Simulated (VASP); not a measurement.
# CsBr: excited state by fixed occupations

CsBr, molecule in box, 2 atoms in the cell. PBE, excited states by fixed occupations; PAW potentials Br, Cs_sv (PBE set).

Electron moved: highest filled to lowest empty level; Vacuum (Å): 12.

## Input

INCAR.step1:
```
SYSTEM = CsBr
PREC = Accurate
ENCUT = 650
EDIFF = 1E-6
NELM = 200
ALGO = Normal
ISMEAR = 0
SIGMA = 0.01
LREAL = .FALSE.
LASPH = .TRUE.
LMAXMIX = 4
LORBIT = 11
LWAVE = .TRUE.
LCHARG = .FALSE.
GGA = PE
ISYM = 0
ISPIN = 2
MAGMOM = 2*0
NBANDS = 16
NUPDOWN = 0
```

INCAR.step2:
```
SYSTEM = CsBr
PREC = Accurate
ENCUT = 650
EDIFF = 1E-6
NELM = 300
ALGO = Damped
ISMEAR = -2
SIGMA = 0.01
LREAL = .FALSE.
LASPH = .TRUE.
LMAXMIX = 4
LORBIT = 11
LWAVE = .FALSE.
LCHARG = .FALSE.
GGA = PE
ISYM = 0
ISPIN = 2
MAGMOM = 2*0
NBANDS = 16
ISTART = 1
TIME = 0.4
LDIAG = .FALSE.
FERWE = 8*1 8*0
FERDO = 7*1 1*0 1*1 7*0
```

INCAR.step3, as INCAR.step2 but for:
```
- FERWE = 8*1 8*0
- FERDO = 7*1 1*0 1*1 7*0
+ FERWE = 9*1 7*0
+ FERDO = 7*1 9*0
```

KPOINTS:
```
k-points
0
Gamma
  1 1 1
```

POSCAR:
```
CsBr
1.0
   12.0000000000      0.0000000000      0.0000000000
    0.0000000000     12.3000000000      0.0000000000
    0.0000000000      0.0000000000     15.6720000000
Br Cs
1 1
Direct
    0.5000000000      0.5000000000      0.4019843700
    0.5000000000      0.5000000000      0.5980156300
```

Commands (each step's output is kept before the next begins):
```
cat potpaw_PBE.64/Br/POTCAR potpaw_PBE.64/Cs_sv/POTCAR > POTCAR
cp INCAR.step1 INCAR
mpirun -np 4 vasp_gam > vasp.out
cp WAVECAR WAVECAR.0
cp INCAR.step2 INCAR
mpirun -np 4 vasp_gam > vasp.out
cp WAVECAR.0 WAVECAR
cp INCAR.step3 INCAR
mpirun -np 4 vasp_gam > vasp.out
```

## Result

- Vertical excitation (eV): 4.44
- Triplet (eV): 4.42
- Singlet after spin purification (eV): 4.47

Limits: The excited determinant mixes singlet and triplet.

VASP 6.6.1 took 583 s on 4 cores (Intel Xeon Platinum 8259CL @ 2.50GHz (Skylake/Cascade Lake)), a shared host.
